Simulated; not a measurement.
A relaxed cell of CdSe is given with its symmetry left out. The cell was found from a structure generator's guess, not taken from experiment.

Computed with DFT PBE, scalar-relativistic, plane waves, PAW. Cutoff 420 eV, Γ-centred mesh, Gaussian smearing, no spin polarisation.

```
Cd Se
1.0
     4.28912    0.00000    0.00000
    -2.14456    3.71449    0.00000
     0.00000    0.00000    9.93838
Cd Se
3 3
Cartesian
  -1.0723 1.8572 3.3128
  2.1446 0.0000 0.0000
  1.0723 1.8572 6.6256
  1.0723 1.8572 1.6564
  -1.0723 1.8572 8.2820
  2.1446 0.0000 4.9692
```

Energies over the elements count from the elements' standard structures at the same level, with no fitted energy shifts.

Problem. What space group does it have?

Solution. P6_422 (No. 181). Conventional cell: a = 4.289 Å, c = 9.938 Å. Cd has 4 Se at 2.71 Å; Se is surrounded by 4 Cd at 2.71 Å.

Problem. How far does it lie from the elements in energy?

Solution. −0.52 eV/atom. Whether it is stable depends on the other phases of the system, which aren't compared here.

Problem. Is it a metal?

Solution. There is no gap on the 12×12×4 mesh, but valence and conduction bands overlap by only 0.09 eV, so at this level it is a semimetal.

Problem. From what recipe could a structure generator have reached it?

Solution. One such recipe: 4-connected net, two elements alternating (P6_422, No. 181). Other recipes can lead to the same cell.

The last run used a 12×12×4 mesh (in the run's order of axes) for its 6-atom cell and Gaussian smearing of 0.10 eV. The zero gap may come from the functional, which often closes small gaps. The reference form of Se is held partly by dispersion forces, which this level lacks. Symmetry constrained the relaxation, so the result can be a saddle point.

Wall times with 6 atoms in the input, where recorded: PBE single point, 9.3 s; PBE cell relaxation (2 runs), 63 s to 3 min each. They ran on one thread of Arm Neoverse V1. Launch command: `dft run input.yaml --threads 1 --pin off --max-ram 2560MiB --backend cpu --events-out ev --progress --plain --runs-dir out`. Each time covers all that its run computed. The hosts were shared, so the times are rough. The program was a development build.
